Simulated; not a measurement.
# What strain does to CuScO2 (ordering on rocksalt)

An ordered 4-atom cell of CuScO2 on the rocksalt lattice (R-3m), relaxed with r2SCAN. It is trigonal, R-3m (No. 166); conventional cell a = 3.177 Å, c = 14.775 Å, 10.76 Å³ an atom. Cu has 6 O at 2.30 Å; Sc has 6 O at 2.13 Å; O has 3 Sc at 2.13 Å and 3 Cu at 2.30 Å.

The axes x, y and z are those of this cell:
```
Cu Sc O
1.0
     1.58846    0.91710    4.92488
    -1.58846    0.91710    4.92488
     0.00000   -1.83420    4.92488
Cu Sc O
1 1 2
Direct
  0.00000 0.00000 0.00000
  0.50000 0.50000 0.50000
  0.23939 0.23939 0.23939
  0.76061 0.76061 0.76061
```

Unstrained: PBE gives an indirect gap of 0.921 eV, from k = (-0.052, 0.255, 0.255) to Γ; the least direct gap is 1.601 eV at Γ. r2SCAN gives an indirect gap of 1.359 eV, from k = (-0.052, 0.255, 0.255) to Γ; the least direct gap is 2.014 eV at Γ. HSE06 gives an indirect gap of 2.911 eV, from k = (-0.052, 0.255, 0.255) to Γ; the least direct gap is 3.729 eV at Γ. Meshes: PBE 10×10×10, r2SCAN 10×10×10, HSE06 6×6×6. Strains are changes of length per length. After each strain the atoms were relaxed again with r2SCAN within the symmetry that the strain leaves, so tilts or polar shifts that break it weren't tested; points keep the names that they have in the unstrained zone. The calculation is spin-unpolarised, and the structure need not be a phase that has been made.

Changes of the least gap in eV (an overlap counts as a negative gap):
```json
{"strain": "isotropic +1.5 % on every length", "volume change (%)": "+4.6", "space group": "R-3m", "PBE": "-0.191", "r2SCAN": "-0.205", "HSE06": "-0.205", "energy rise, r2SCAN (meV/atom)": "10.2"}
{"strain": "uniaxial -1.5 % along x", "volume change (%)": "-1.5", "space group": "C2/m", "PBE": "+0.044", "r2SCAN": "+0.047", "HSE06": "+0.053", "energy rise, r2SCAN (meV/atom)": "2.3"}
{"strain": "uniaxial +5.0 % along z", "volume change (%)": "+5.0", "space group": "R-3m", "PBE": "-0.262", "r2SCAN": "-0.277", "HSE06": "-0.241", "energy rise, r2SCAN (meV/atom)": "11.8"}
```

Isotropic +1.5 % on every length. HSE06: the gap goes from 2.911 to 2.706 eV (-0.205 eV). Stress change with r2SCAN, compression positive: xx -7.28, yy -7.28, zz -4.61 GPa. For HSE06, dE_g/d ln V = -4.6 eV over this step.

Uniaxial -1.5 % along x, other directions held. HSE06: the gap goes from 2.911 to 2.964 eV (+0.053 eV); the edges go from (-0.052, 0.255, 0.255) → Γ to (-0.052, 0.255, 1/4) → Γ. Stress change with r2SCAN, compression positive: xx +4.65, yy +2.21, zz +1.53, yz -0.58 GPa.

Uniaxial +5.0 % along z, other directions held. HSE06: the gap goes from 2.911 to 2.670 eV (-0.241 eV); the edges go from (-0.052, 0.255, 0.255) → Γ to (-0.047, 0.260, 0.260) → Γ. Stress change with r2SCAN, compression positive: xx -4.06, yy -4.06, zz -6.68 GPa.

Where an edge lies off the special points, it is a point of the mesh or the k point where a search put PBE's edge or least direct gap, reused for the other functionals, whose own edges may lie a little apart.

Coordinates of k points refer to the reciprocal vectors of the primitive cell of the runs.

Wall times with 4 atoms in the input: PBE single point (4 runs), 7 to 20 s each; r2SCAN single point (4 runs), 17 to 39 s each; HSE06 single point (4 runs), 4.9 to 5.8 min each. They ran on 2 threads of Arm Neoverse N1. Launch command: `dft run input.yaml --threads 2 --pin off --max-ram 2211MiB --backend cpu --events-out ev --progress --plain --runs-dir out`. The times give a sense of scale, and aren't a controlled comparison. The hosts were shared with other jobs. The program was a development build.
